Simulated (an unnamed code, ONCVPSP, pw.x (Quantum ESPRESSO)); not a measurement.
What a changed setting does to a pw.x run (bcc H)

Potential: optimised norm-conserving Vanderbilt (ONCV), ONCVPSP 4.0.1, PBE; core none, reference 1s1; waves: 1s: rc 0.75 bohr, ncon 3, nbas 7, qcut 8.4 1/bohr, 2 projectors, debl 1.6 Ha; p scattering state at 0.04 Ha: rc 0.65 bohr, ncon 4, nbas 8, qcut 13 1/bohr, 1 projector; local part: polynomial inside 0.60 bohr (lpopt 5, dvloc0 1 Ha); core correction: none.

The reference run (k-mesh 18³, cutoffs 85/340 Ry, Fermi–Dirac 0.01 Ry, mixing_beta 0.4, conv_thr 1e-9, no spin) gives -3.08 GPa at 3.033 Å³/atom, where all-electron LAPW gives -2.27 GPa. This run, with its own iteration cap, changes tot_charge to -2, a wrong or extreme entry chosen on purpose.

```
&control
  calculation='scf', prefix='x', pseudo_dir='./', outdir='./tmp', tstress=.true., disk_io='none'
/
&system
  ibrav=0, nat=1, ntyp=1, ecutwfc=85, ecutrho=340, nbnd=7,
  occupations='smearing', smearing='fd', degauss=0.01, tot_charge=-2
/
&electrons
  conv_thr=1e-09, mixing_beta=0.4, electron_maxstep=70
/
ATOMIC_SPECIES
H 1.0 H.UPF
CELL_PARAMETERS angstrom
  -0.91187954 0.91187954 0.91187954
  0.91187954 -0.91187954 0.91187954
  0.91187954 0.91187954 -0.91187954
ATOMIC_POSITIONS crystal
H 0.0000 0.0000 0.0000
K_POINTS automatic
18 18 18 0 0 0
```

```bash
pw.x < H.scf.in > H.scf.out
```

How does the run end?

It converges in 5 iterations; the free energy moves by +23.46 eV/atom and the pressure by +1475.64 GPa. The cell is charged against a uniform background, so energy and pressure depend on the zero of the potential and are not those of the crystal.

```
Message from routine setup:
     using ibrav=0 with symmetry is DISCOURAGED, use correct ibrav instead
     lattice parameter (alat)  =       2.9847  a.u.
     unit-cell volume          =      20.4677 (a.u.)^3
     number of electrons       =         3.00
     number of Kohn-Sham states=            7
     kinetic-energy cutoff     =      85.0000  Ry
     charge density cutoff     =     340.0000  Ry
     scf convergence threshold =      1.0E-09
     Exchange-correlation= PBE
     number of k points=   195  Fermi-Dirac smearing, width (Ry)=  0.0100
     iteration #  1     ecut=    85.00 Ry     beta= 0.40
     total energy              =       0.64772490 Ry
     estimated scf accuracy    <       0.00843922 Ry
     iteration #  2     ecut=    85.00 Ry     beta= 0.40
     total energy              =       0.64867956 Ry
     estimated scf accuracy    <       0.00240430 Ry
     iteration #  3     ecut=    85.00 Ry     beta= 0.40
     total energy              =       0.64854121 Ry
     estimated scf accuracy    <       0.00000108 Ry
     iteration #  4     ecut=    85.00 Ry     beta= 0.40
     total energy              =       0.64854106 Ry
     estimated scf accuracy    <          3.7E-09 Ry
     iteration #  5     ecut=    85.00 Ry     beta= 0.40
     the Fermi energy is    19.5950 ev
!    total energy              =       0.64854106 Ry
     estimated scf accuracy    <          4.1E-10 Ry
     smearing contrib. (-TS)   =      -0.00064569 Ry
     The total energy is F=E-TS. E is the sum of the following terms:
     one-electron contribution =       4.33960791 Ry
     hartree contribution      =       0.11061241 Ry
     xc contribution           =      -2.74508301 Ry
     ewald contribution        =      -1.05595055 Ry
     convergence has been achieved in   5 iterations
          total   stress  (Ry/bohr**3)                   (kbar)     P=    14725.63
     Message from routine punch:
     Nothing written, as per user request (disk_io='none')
```

The run took about 7.4 s on one core of a shared host (Intel(R) Xeon(R) Processor @ 2.60GHz, 24 threads, 32 GiB, load 20).

The version of Quantum ESPRESSO was 7.5.
